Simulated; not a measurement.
This trial cell of Ta5Ti3 was written down by chemical analogy (Cmmm, No. 65). Its size is a guess.

```cif
data_structure
_symmetry_space_group_name_H-M 'P 1'
_symmetry_Int_Tables_number 1
_cell_length_a 2.8411
_cell_length_b 2.8411
_cell_length_c 18.5700
_cell_angle_alpha 90.000
_cell_angle_beta 90.000
_cell_angle_gamma 109.487
_cell_volume 141.31
loop_
_atom_site_label
_atom_site_type_symbol
_atom_site_fract_x
_atom_site_fract_y
_atom_site_fract_z
_atom_site_occupancy
Ti1 Ti 0.00000 0.00000 0.50000 1
Ti2 Ti 0.50000 0.50000 0.62500 1
Ti3 Ti 0.50000 0.50000 0.37500 1
Ta1 Ta 0.00000 0.00000 0.75000 1
Ta2 Ta 0.00000 0.00000 0.25000 1
Ta3 Ta 0.50000 0.50000 0.12500 1
Ta4 Ta 0.00000 0.00000 0.00000 1
Ta5 Ta 0.50000 0.50000 0.87500 1
```

Level of theory: DFT PBE, scalar-relativistic, plane waves, PAW. Cutoff 420 eV, Gaussian smearing, Γ-centred meshes. Cell and atoms relax first on a coarse mesh, the cell is then made exact in the group found at 0.06 to 0.08 Å, and last on a converged mesh; the steps can't lower the symmetry of their start. No spin polarisation.

A guess keeps its type if space group and coordination stay and the shape of the cell changes little (axis ratios within about 15 %, angles within 6°); the volume may change.

Task: Does this structure survive the relaxation?

Result: It keeps its type. The symmetry stays Cmmm (No. 65). The volume per atom grows by 1.4 %, from 17.7 to 17.9 Å³. The shortest distance goes from 2.84 Å (Ta–Ti, Ta–Ta and Ti–Ti) to 2.83 Å (Ti–Ti). Counting neighbours within 15 % of an atom's shortest distance, the start has Ta 8, Ti 8 and the end Ta 8, Ti 8.

The last run used a 12×12×2 mesh (in the run's order of axes) for its 8-atom cell and Gaussian smearing of 0.10 eV. These runs have no spin–orbit coupling, which can matter for Ta. A later test with randomly moved atoms led to a structure 22 meV/atom lower, so this end is a saddle point or a shallow minimum. Another cell of the same search, in Amm2, lies 22 meV/atom lower, so this cell isn't the stable form at this level.

Wall times with 8 atoms in the input, where recorded: PBE single point, 42 s; PBE cell relaxation (2 runs), 30 s to 3.6 min each. They ran on one thread of Intel Xeon Platinum 8259CL (Skylake/Cascade Lake). Launch command: `dft run input.yaml --threads 1 --pin off --max-ram 2560MiB --backend cpu --events-out ev --progress --plain --runs-dir out`. Each time covers all that its run computed. The hosts were shared with other jobs. The program was a development build.
